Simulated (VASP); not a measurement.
# CoP (Fm-3m) in VASP: notebook, part 2 of 2

VASP 6.6.1. Earlier steps stand in the parts before.

### Step 4. Elastic constants, PBE, collinear spin, ferromagnetic start

File POSCAR:

```
CoP
1.0
    0.0000000000      2.3107900000      2.3107900000
    2.3107900000      0.0000000000      2.3107900000
    2.3107900000      2.3107900000      0.0000000000
Co P
1 1
Direct
    0.5000000000      0.5000000000      0.5000000000
    0.0000000000      0.0000000000      0.0000000000
```

File INCAR.step1:

```
  PREC = Accurate
  ENCUT = 600
  EDIFF = 1E-8
  ISMEAR = 0
  SIGMA = 0.02
  LREAL = F
  LASPH = T
  NELM = 150
  ALGO = Fast
  ISIF = 3
  LWAVE = F
  LCHARG = F
  ISPIN = 2
  MAGMOM = 2 0
  LORBIT = 11
  LMAXMIX = 4
  GGA = PE
  IBRION = 2
  NSW = 40
  EDIFFG = -0.002
```

File INCAR.step2:

```
  PREC = Accurate
  ENCUT = 600
  EDIFF = 1E-8
  ISMEAR = 0
  SIGMA = 0.02
  LREAL = F
  LASPH = T
  NELM = 150
  ALGO = Fast
  ISIF = 3
  LWAVE = F
  LCHARG = F
  ISPIN = 2
  MAGMOM = 2 0
  LORBIT = 11
  LMAXMIX = 4
  GGA = PE
  IBRION = 6
  NFREE = 2
  POTIM = 0.015
  NSW = 1
```

File KPOINTS:

```
Automatic mesh
0
Gamma
  7 7 7
```

Potentials or basis: VASP PAW PBE potentials, release 64 (Co, P).

On the command line:

```
$ cat potpaw_PBE.64/Co/POTCAR potpaw_PBE.64/P/POTCAR > POTCAR
$ cp INCAR.step1 INCAR
$ mpirun -np 1 vasp_std > vasp.out
$ cp CONTCAR POSCAR
$ cp INCAR.step2 INCAR
$ mpirun -np 1 vasp_std > vasp.out
```

OUTCAR:

```text
PREC = Accurate
   ENCUT = 600
   EDIFF = 1E-8
   ISMEAR = 0
   LREAL = F
   LASPH = T
   NELM = 150
   ISIF = 3
   ISPIN = 2
   LORBIT = 11
   GGA = PE
   IBRION = 6
   NFREE = 2
   POTIM = 0.015
   NSW = 1

 ion  position               nearest neighbor table
   1  0.500  0.500  0.500-   2 2.31   2 2.31   2 2.31   2 2.31   2 2.31   2 2.31
   2  0.000  0.000  0.000-   1 2.31   1 2.31   1 2.31   1 2.31   1 2.31   1 2.31

  LATTYP: Found a face centered cubic cell.
 ALAT       =     4.6162396780

  Lattice vectors:

 A1 = (   0.0000000000,   2.3081198390,   2.3081198390)
 A2 = (   2.3081198390,   0.0000000000,   2.3081198390)
 A3 = (   2.3081198390,   2.3081198390,   0.0000000000)

Analysis of symmetry for initial positions (statically):
=====================================================================
 Subroutine PRICEL returns:
 Original cell was already a primitive cell.

 Routine SETGRP: Setting up the symmetry group for a
 face centered cubic supercell.

 Subroutine GETGRP returns: Found 48 space group operations
 (whereof 48 operations were pure point group operations)
 out of a pool of 48 trial point group operations.

[... 1873 lines left out ...]

  energy  without entropy=      -12.5581997908  energy(sigma->0) =      -12.55856031

 INTERNAL STRAIN TENSORS FROM STRAINED CELLS
 ============================================

 INTERNAL STRAIN TENSOR FOR ION    1 for displacements in x,y,z  (eV/Angst):
          X           Y           Z          XY          YZ          ZX
  --------------------------------------------------------------------------------
  x     0.00000     0.00000     0.00000    -0.00000     0.00000     0.00000
  y    -0.00000    -0.00000    -0.00000     0.00000     0.00000     0.00000
  z    -0.00000    -0.00000    -0.00000    -0.00000     0.00000     0.00000

 INTERNAL STRAIN TENSORS FROM DISPLACED ATOMS
 ============================================

 INTERNAL STRAIN TENSOR FOR ION    1 for displacements in x,y,z  (eV/Angst):
          X           Y           Z          XY          YZ          ZX
  --------------------------------------------------------------------------------
  x     0.00000     0.00000     0.00000     0.00000     0.00000     0.00000
  y     0.00000     0.00000     0.00000     0.00000     0.00000     0.00000
  z     0.00000     0.00000     0.00000     0.00000     0.00000     0.00000

 INTERNAL STRAIN TENSOR FOR ION    2 for displacements in x,y,z  (eV/Angst):
          X           Y           Z          XY          YZ          ZX
  --------------------------------------------------------------------------------
  x     0.00000     0.00000     0.00000     0.00000     0.00000     0.00000
  y     0.00000     0.00000     0.00000     0.00000     0.00000     0.00000
  z     0.00000     0.00000     0.00000     0.00000     0.00000     0.00000

 Eigenvectors and eigenvalues of the dynamical matrix
 ----------------------------------------------------

   1 f  =    1.137132 THz     7.144812 2PiTHz   37.930648 cm-1     4.702799 meV
             X         Y         Z           dx          dy          dz
      2.308120  2.308120  2.308120     0.000000    0.585772    0.000000
      0.000000  0.000000  0.000000     0.000000   -0.810476    0.000000
[... 21 lines left out ...]
   6 f/i=    0.001655 THz     0.010396 2PiTHz    0.055188 cm-1     0.006842 meV
             X         Y         Z           dx          dy          dz
      2.308120  2.308120  2.308120     0.000000    0.000000    0.810476
      0.000000  0.000000  0.000000     0.000000    0.000000    0.585772

--------------------------------------------------------------------------------------------------------

 ELASTIC MODULI CONTR FROM IONIC RELAXATION (kBar)
 Direction    XX          YY          ZZ          XY          YZ          ZX
 --------------------------------------------------------------------------------
 XX           0.0000      0.0000      0.0000      0.0000      0.0000      0.0000
 YY           0.0000      0.0000      0.0000      0.0000      0.0000      0.0000
 ZZ           0.0000      0.0000      0.0000      0.0000      0.0000      0.0000
 XY           0.0000      0.0000      0.0000      0.0000      0.0000      0.0000
 YZ           0.0000      0.0000      0.0000      0.0000      0.0000      0.0000
 ZX           0.0000      0.0000      0.0000      0.0000      0.0000      0.0000
 --------------------------------------------------------------------------------

 TOTAL ELASTIC MODULI (kBar)
 Direction    XX          YY          ZZ          XY          YZ          ZX
 --------------------------------------------------------------------------------
 XX        3271.0425    989.3445    989.3445     -0.0000      0.0000      0.0000
 YY         989.3445   3271.0425    989.3445     -0.0000     -0.0000      0.0000
 ZZ         989.3445    989.3445   3271.0425      0.0000     -0.0000      0.0000
 XY          -0.0000     -0.0000      0.0000    264.2781      0.0000      0.0000
 YZ           0.0000     -0.0000     -0.0000      0.0000    264.2781     -0.0000
 ZX           0.0000      0.0000      0.0000      0.0000     -0.0000    264.2781
 --------------------------------------------------------------------------------

 total charge

# of ion       s       p       d       tot
------------------------------------------
    1        0.472   0.477   7.521   8.469
    2        1.038   1.412   0.000   2.450
--------------------------------------------------
tot          1.510   1.889   7.521  10.920

 magnetization (x)

# of ion       s       p       d       tot
------------------------------------------
    1        0.000   0.000   0.000   0.000
    2        0.000   0.000   0.000   0.000
--------------------------------------------------
tot          0.000   0.000   0.000   0.000
```

OUTCAR.step1:

```text
PREC = Accurate
   ENCUT = 600
   EDIFF = 1E-8
   ISMEAR = 0
   LREAL = F
   LASPH = T
   NELM = 150
   ISIF = 3
   ISPIN = 2
   LORBIT = 11
[... 1003 lines left out ...]

 reached required accuracy - stopping structural energy minimisation

 total charge

# of ion       s       p       d       tot
------------------------------------------
    1        0.470   0.477   7.516   8.463
    2        1.037   1.413   0.000   2.451
--------------------------------------------------
tot          1.507   1.890   7.516  10.913

 magnetization (x)

# of ion       s       p       d       tot
------------------------------------------
    1        0.007   0.001   0.076   0.084
    2        0.002  -0.002   0.000   0.001
--------------------------------------------------
tot          0.009  -0.000   0.076   0.084
```

OSZICAR.step1:

```text
N       E                     dE             d eps       ncg     rms          rms(c)
DAV:   1     0.576957256231E+02    0.57696E+02   -0.72415E+03   968   0.143E+03
DAV:   2    -0.108194813276E+02   -0.68515E+02   -0.63320E+02   992   0.232E+02
[... 58 lines left out ...]
       N       E                     dE             d eps       ncg     rms          rms(c)
DAV:   1    -0.125592771023E+02   -0.23310E-05   -0.26498E-05  1132   0.916E-02    0.128E-02
RMM:   2    -0.125592804974E+02   -0.33951E-05   -0.18805E-05   960   0.580E-02    0.186E-02
RMM:   3    -0.125592752851E+02    0.52123E-05   -0.71674E-06   960   0.400E-02    0.305E-03
RMM:   4    -0.125592752804E+02    0.47080E-08   -0.26961E-07   960   0.553E-03    0.784E-04
RMM:   5    -0.125592752834E+02   -0.29769E-08   -0.59209E-08   940   0.296E-03
   5 F= -.12559275E+02 E0= -.12558982E+02  d E =-.171372E-03  mag=     0.0869
```

Results:

```yaml
Relaxed_volume: 12.30 Å³/atom
Relaxed_cell: a = 3.264 Å, b = 3.264 Å, c = 3.264 Å, α = 60.00°, β = 60.00°, γ = 60.00°
Space_group_after_relaxing_to_0.05_Å: Fm-3m (No. 225)
Net_moment: 0.00 μB per cell
Valence_electrons_inside_the_program's_atomic_spheres: Co 8.47; P 2.45
Elastic_constants_C11_C12_C44: 327, 99, 26 GPa
Voigt_bulk_modulus: 175 GPa
Highest_phonon_frequency_at_Γ_LO-TO_splitting_left_out: 38 cm⁻¹
```

Step by step:
```csv
step,energy change (eV),largest force (eV/Å),pressure (GPa),volume (Å³)
1,0.0000,0.0000,-0.61,24.68
2,0.0000,0.0000,0.58,24.51
3,-0.0002,0.0000,0.05,24.59
4,-0.0002,0.0000,-0.04,24.60
5,-0.0002,0.0000,-0.02,24.59
```

Final structure:
```cif
data_structure
_symmetry_space_group_name_H-M 'P 1'
_symmetry_Int_Tables_number 1
_cell_length_a 3.2642
_cell_length_b 3.2642
_cell_length_c 3.2642
_cell_angle_alpha 60.000
_cell_angle_beta 60.000
_cell_angle_gamma 60.000
_cell_volume 24.59
loop_
_atom_site_label
_atom_site_type_symbol
_atom_site_fract_x
_atom_site_fract_y
_atom_site_fract_z
_atom_site_occupancy
Co1 Co 0.50000 0.50000 0.50000 1
P1 P 0.00000 0.00000 0.00000 1
```

Phonon frequencies in cm⁻¹ (negative: imaginary):
```csv
q point,frequencies
"(0.000, 0.000, 0.000)",0 0 0 38 38 38
```

Elastic tensor in Voigt notation (GPa, in the Cartesian axes of the cell as first typed):
```
327  99  99   0   0   0
 99 327  99   0   0   0
 99  99 327   0   0   0
  0   0   0  26   0   0
  0   0   0   0  26   0
  0   0   0   0   0  26
```

Clamped-ion elastic tensor (GPa):
```
327  99  99   0   0   0
 99 327  99   0   0   0
 99  99 327   0   0   0
  0   0   0  26   0   0
  0   0   0   0  26   0
  0   0   0   0   0  26
```

Caveat: the starting moments collapsed, and a magnetic state may lie lower.
